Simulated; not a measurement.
**AgSbSe2: the cell at several levels of theory**

The task here is to estimate one member of a computed series from the others.

The runs shown are made with an electronic-structure code. PAW datasets, plane waves, zero pressure. No spin polarisation. The prototype was imposed, so other structures may be more stable.

1 further run of the same task is left out (for a known fault of the program).

## Starting point

This is the cell as the run starts from it, not yet at rest; its lengths are not the crystal's.

The symmetry is P4/mmm (No. 123, tetragonal); conventional cell a = 3.888 Å, c = 5.499 Å, 20.78 Å³ an atom. Near Ag stand 6 Se at 2.75 Å; near Se stand 2 Ag at 2.75 Å and 4 Sb at 2.75 Å; near Sb stand 6 Se at 2.75 Å; near Se stand 2 Sb at 2.75 Å and 4 Ag at 2.75 Å.

Structure file:

```cif
data_structure
_symmetry_space_group_name_H-M 'P 1'
_symmetry_Int_Tables_number 1
_cell_length_a 3.8883
_cell_length_b 3.8883
_cell_length_c 5.4989
_cell_angle_alpha 90.000
_cell_angle_beta 90.000
_cell_angle_gamma 90.000
_cell_volume 83.14
loop_
_atom_site_label
_atom_site_type_symbol
_atom_site_fract_x
_atom_site_fract_y
_atom_site_fract_z
_atom_site_occupancy
Ag1 Ag 0.00000 0.00000 0.00000 1
Se1 Se 0.00000 0.00000 0.50000 1
Sb1 Sb 0.50000 0.50000 0.50000 1
Se2 Se 0.50000 0.50000 0.00000 1
```

Set-up of the first run:

Input file input.yaml:

```yaml
crystal:
  lattice:
    - [3.8883405918, 0.0, 0.0]
    - [0.0, 3.8883405918, 0.0]
    - [0.0, 0.0, 5.498944]
  atoms:
    - { symbol: Ag, position: [0.0, 0.0, 0.0] }
    - { symbol: Se, position: [0.0, 0.0, 0.5] }
    - { symbol: Sb, position: [0.5, 0.5, 0.5] }
    - { symbol: Se, position: [0.5, 0.5, 0.0] }
kpoints:
  mp_grid: { grid: [6, 6, 4] }
hamiltonian:
  xc: pbe
scf:
  occupations: { method: fermi_dirac, width: 0.02 }
relax:
  f_tol: 0.005
  cell: {}
```

Steps of the session up to this table: PBE: cell and atoms; Relaxing with r2SCAN; Relaxation with PBEsol; LDA: cell and atoms; Relaxation with HSE06.

One of the session's tables, all rows but one given; the rest of the session is left out.

```
 level  a (Å)  c (Å)  volume (Å³/atom)
   PBE  4.054  5.836            23.978
r2SCAN  4.047  5.741            23.510
PBEsol      ?      ?                 ?
   LDA  3.945  5.672            22.070
 HSE06  4.051  5.674            23.275
```

**Question.** Estimate the row for PBEsol.

As computed: a (Å): 3.981; c (Å): 5.723; volume (Å³/atom): 22.671. In the column «a (Å)» it lies between LDA (3.945) and r2SCAN (4.047).

What this shows: From the start to the first minimum the volume moved by +15.4 %. LDA gives the smallest cell and PBE the largest; they differ by 8.6 % in volume, a mean of 2.8 % in length. The meshes differ: PBE 6×6×4, r2SCAN 6×6×4, PBEsol 6×6×4, LDA 6×6×4, HSE06 4×4×4.

To keep in mind: Warnings in the runs' records: filled band counts differ across k points.

Wall-clock times with 4 atoms in the input: PBEsol relaxation, 12 s; LDA relaxation, 12 s; PBE relaxation, 18 s; r2SCAN relaxation, 44 s; HSE06 relaxation, 3.2 min. They ran on 2 threads (processor not recorded). Each time covers all that its run computed. The program was a development build.
